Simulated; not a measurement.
Input

```yaml
crystal:
  lattice:
    - [5.1826217526, 0.0, 0.0]
    - [-2.5913108763, 4.4882820959, 0.0]
    - [0.0, 0.0, 17.107595272]
  atoms:
    - { symbol: Rb, position: [0.0, 1.0, 0.0] }
    - { symbol: Rb, position: [0.0, 1.0, 0.5] }
    - { symbol: Rb, position: [0.3333333333, 0.6666666667, 0.25] }
    - { symbol: Rb, position: [0.6666666667, 0.3333333333, 0.75] }
hamiltonian:
  xc: revpbe
  pseudopotentials:
    kind: paw
    paw:
      Rb: "pseudopotentials/Rb.paw"
basis:
  ecutwfc: 420
  fft_grid_basis: typed
kpoints:
  mp_grid: { grid: [8, 8, 2], shift: [0, 0, 0] }
magnetization:
  spin_polarized: false
scf:
  occupations: { method: fermi_dirac, width: 0.1 }
  lower_state_search: "off"
output:
  stress: true
```

and its output:

```
Engine: dft, aarch64-unknown-linux-gnu
Pseudopotentials: kind: paw
Pseudopotential: Rb, paw, valence charge 9, recommended cutoff 420 eV (normal) 
Functional definition: revPBE
  parameter kappa = 1.245
  parameter beta = 0.06672455060314922
  exchange = pbe_x(kappa = kappa, mu = beta*pi^2/3)
  correlation = pbe_c(beta = beta)
Crystal: 4 atoms, lattice volume = 397.941 Å³
Basis set: ecut = 420 eV, 7779 PW (Γ)
Bands: 22, of which v1, the nominal top of the filled ones, is band 18 counted from 1 (17 counted from 0)
Symmetry: 24 space group operations
Space group: P63/mmc (ITA 194), of the structure as read, at distance tolerance 7.4e-5 Å
k-points: 20 of 128
Non-local potential: Rb, projectors of the file, l = 0: 3, l = 1: 2, l = 2: 2
PAW form: soft (Blöchl's): semilocal exchange-correlation on the pseudo side does not see the compensation charge
PAW frozen core: Rb, regenerated for the run's functional, and the local potential with it (the file was generated under x = pbe(κ = 0.804, μ = 0.2195149727645171), c = pbe(β = 0.06672455060314922))
PAW one-centre angular grid: Rb, 110 points (default); XC on 64 Gauss nodes
Initial density: superposition of atomic densities (neutral atoms: chi_scale 0, normalization atom), corrected by the library's trained network
Initial wavefunctions: pseudopotential atomic-orbital guess
Functional: x = revpbe(κ = 1.245, μ = 0.2195149727645171), c = pbe(β = 0.06672455060314922)
SCF iter   1: F=—  HF=-13088.843523 eV  |F-HF|=—  |Δ(HF+E_count)|=         —  Δρ=7.27e-4  dr2=1.78e-3  ethr=1.77e-3  ⟨swp⟩=7.5  Hψ=2074  notcnv=0
SCF iter   2: F=—  HF=-13088.844933 eV  |F-HF|=—  |Δ(HF+E_count)|=   1.41e-3  Δρ=5.42e-4  dr2=8.87e-4  ethr=4.96e-6  ⟨swp⟩=3.1  Hψ=1169  notcnv=0
SCF iter   3: F=—  HF=-13088.845565 eV  |F-HF|=—  |Δ(HF+E_count)|=   6.32e-4  Δρ=1.81e-4  dr2=1.02e-4  ethr=2.46e-6  ⟨swp⟩=2.3  Hψ=600  notcnv=0
SCF iter   4: F=—  HF=-13088.845585 eV  |F-HF|=—  |Δ(HF+E_count)|=   2.07e-5  Δρ=1.16e-4  dr2=5.76e-5  ethr=2.82e-7  ⟨swp⟩=1.1  Hψ=441  notcnv=0
SCF iter   5: F=—  HF=-13088.845709 eV  |F-HF|=—  |Δ(HF+E_count)|=   1.24e-4  Δρ=2.78e-5  dr2=8.64e-6  ethr=1.60e-7  ⟨swp⟩=1.9  Hψ=485  notcnv=0
SCF iter   6: F=—  HF=-13088.845711 eV  |F-HF|=—  |Δ(HF+E_count)|=   1.93e-6  Δρ=1.57e-5  dr2=1.19e-6  ethr=2.40e-8  ⟨swp⟩=1.9  Hψ=489  notcnv=0
SCF iter   7: F=—  HF=-13088.845712 eV  |F-HF|=—  |Δ(HF+E_count)|=   2.34e-7  Δρ=5.51e-6  dr2=1.96e-7  ethr=3.30e-9  ⟨swp⟩=1.9  Hψ=491  notcnv=0
SCF iter   8: F=-13088.845712 eV  HF=-13088.845712 eV  |F-HF|=6.31e-9  |Δ(HF+E_count)|=   3.83e-8  Δρ=4.57e-6  dr2=9.59e-8  ethr=2.78e-10  ⟨swp⟩=4.2  Hψ=1570  notcnv=0
SCF 1 converged in 8 iterations: F = -13088.845712 eV  dr2 = 9.59e-8
SCF converged after 8 iterations
Free energy (F): -13088.845712 eV
Harris-Foulkes:  -13088.845712 eV  (|F-HF|=6.31e-9)
Internal energy: -13088.724625 eV  (E = F + TS)
E sigma→0 (E₀):  -13088.785168 eV
Entropy (-TS):   -0.121086 eV (-30.272 meV/atom)
Fermi energy:    1.679574 eV
--- Per-component energies (eV) ---
  E_band       = -487.678045
  E_kinetic    = 763.113494
  E_local      = -2905.782816  (includes V_loc(G=0)·N_el)
  E_nonlocal   = 690.749887
  E_hartree    = 825.375623
  E_xc         = -518.834853
  E_vxc        = -540.956764  (∫ρ·V_xc dr)
  E_paw        = -10489.129886  (= ΣΔE_a)
  E_vpaw       = -145.558197  (= ΣTr[D̂ρ^β])
  E_aug_tail   = -0.000003  (compensation charges beyond the density's cutoff)
  E_ewald      = -1454.026794
  E_core_change = -0.189277  (= ΣΔE_core)
  E_smearing   = -0.121086  (= −TS)
  E_closure    = -0.000000  (closes the sum)
  Σ components = -13088.845712   (vs F -13088.845712, Δ=0.00e0)
--- Stress (GPa, compression-positive) ---
        0.027469      -0.000000       0.000000
        0.000000       0.027469       0.000000
        0.000000       0.000000      -0.023251
  P = ⅓ Tr σ = 0.0106 GPa (0.106 kbar)
```

Cost: the revPBE equation of state behind this (4 atoms in its input) took 4.1 s of wall time on 2 threads (processor not recorded). The program was a development build.
